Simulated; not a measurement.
# NiAs-type ReSb

Computed with an electronic-structure code (plane waves, PAW, 420 eV cutoff): PBE, scalar-relativistic, no spin polarisation, Γ-centred 10×10×6 mesh, 0.05 eV Gaussian smearing; PAW files: the program's generated set soft_2.

```
Re Sb
1.0
     4.32313    0.00000    0.00000
    -2.16157    3.74394    0.00000
     0.00000    0.00000    5.11456
Re Sb
2 2
Direct
  0.00000 0.00000 0.00000
  0.00000 0.00000 0.50000
  0.33333 0.66667 0.25000
  0.66667 0.33333 0.75000
```

The structure was built from a prototype; whether the compound forms in it isn't claimed.

Cell and atoms are those of this level's equilibrium.

The cell has space group P6_3/mmc (read at 0.01 Å). In it the stress is 0.00, 0.00, 0.00, 0.00, 0.00, 0.00 GPa and the largest force component 0.000 eV/Å. Each change below starts from this cell, without further relaxation. Stress is in GPa, positive in compression, in the order xx, yy, zz, yz, xz, xy; energies are counted from the cell above and are free energies with the smearing's entropy, which match forces and stress in a metal.

**Question.** What happens when atom 4 (Sb) is moved by 0.02 Å along x?

**Answer.** The energy changes by 1.9 meV per cell, and the force on it along the shift is -0.193 eV/Å (−F/u = 9.66 eV/Å²). Stress: 0.03, 0.01, 0.02, 0.00, 0.00, -0.46.
```tsv
atom	Fx (eV/Å)	Fy	Fz
Re1	0.084	-0.002	0.001
Re2	0.084	-0.002	-0.001
Sb3	0.025	0.001	0.000
Sb4	-0.193	0.004	0.000
```
In a harmonic crystal the energy would rise by −½F·u = ½ × 9.66 × 0.02² eV = 1.9 meV, which matches.

**Question.** One atom was moved along a Cartesian axis, and these forces appeared. Which atom, and about how far?
```
atom  Fx (eV/Å)      Fy      Fz
 Re1      0.511   0.075  -0.055
 Re2      0.511   0.075   0.055
 Sb3     -1.178  -0.135   0.000
 Sb4      0.157  -0.014   0.000
```

**Answer.** Atom 3 (Sb) is moved by 0.12 Å along x; the energy changes by 70.1 meV per cell.

**Question.** What stress follows from an engineering strain of -1 % in xy, atoms carried along?

**Answer.** 0.03, 0.00, 0.01, 0.00, 0.00, 0.81 GPa; the energy changes by 2.1 meV per cell.
```
atom  Fx (eV/Å)     Fy     Fz
 Re1      0.000  0.000  0.000
 Re2      0.000  0.000  0.000
 Sb3     -0.118  0.000  0.000
 Sb4      0.118  0.000  0.000
```
The change of the stress over the strain gives a clamped-atom stiffness of about 81 GPa for this component.
In a harmonic crystal the energy would rise by V(½Cε² − σ₀ε), with σ₀ the stress of the unstrained cell, = 2.1 meV, which matches.

**Question.** What stress follows from an engineering strain of 3 % in yz, atoms carried along?

**Answer.** 0.03, 0.33, 0.12, -2.56, 0.00, 0.00 GPa; the energy changes by 20.0 meV per cell.
The change of the stress over the strain gives a clamped-atom stiffness of about 85 GPa for this component.
In a harmonic crystal the energy would rise by V(½Cε² − σ₀ε), with σ₀ the stress of the unstrained cell, = 19.9 meV, which matches.

**Question.** All atoms and the cell are disturbed at random:
```
CELL_PARAMETERS angstrom
4.28444 -0.03901 0.05278
-2.17600 3.81737 -0.02586
0.06244 0.00073 5.11415
ATOMIC_POSITIONS crystal
Re 0.98816 0.98987 0.00636
Re 0.00619 0.00348 0.50133
Sb 0.32884 0.65950 0.24872
Sb 0.67681 0.34714 0.74359
```
Give the energy change, the stress and the forces.

**Answer.** 49.8 meV per cell; stress -0.35, -0.88, -0.03, -0.18, -2.22, 1.38 GPa.
```tsv
atom	Fx (eV/Å)	Fy	Fz
Re1	0.324	0.397	-0.249
Re2	-0.094	0.040	0.038
Sb3	-0.229	-0.090	0.009
Sb4	-0.001	-0.347	0.201
```

**Question.** All atoms and the cell are disturbed at random:
```xyz
4
Lattice="4.3155 0.0057 -0.0221 -2.1528 3.7474 0.0135 -0.0262 0.0033 5.0127" Properties=species:S:1:pos:R:3 pbc="T T T"
Re    0.0554   -0.0379   -0.0046
Re   -0.0992   -0.0302    2.7127
Sb   -0.0441    2.4916    1.1288
Sb    2.2113    1.3345    3.6736
```
Give the energy change, the stress and the forces.

**Answer.** 665.3 meV per cell; stress 5.35, 9.26, 16.76, -1.02, 2.24, -4.59 GPa.
```tsv
atom	Fx (eV/Å)	Fy	Fz
Re1	-0.588	0.764	2.858
Re2	1.028	0.916	-4.145
Sb3	0.807	-0.248	0.830
Sb4	-1.248	-1.432	0.456
```

These numbers lack spin–orbit coupling.

Cost: 7 timed runs behind this (PBE single point; inputs of 4 atoms) took 10 to 34 s of wall time each (median 30 s), on 2 threads of Arm Neoverse V2. Launch command: `dft run input.yaml --threads 2 --pin off --max-ram 2662MiB --backend cpu --events-out ev --progress --plain --runs-dir out`. The hosts were shared, so the times are rough. The program was a development build.
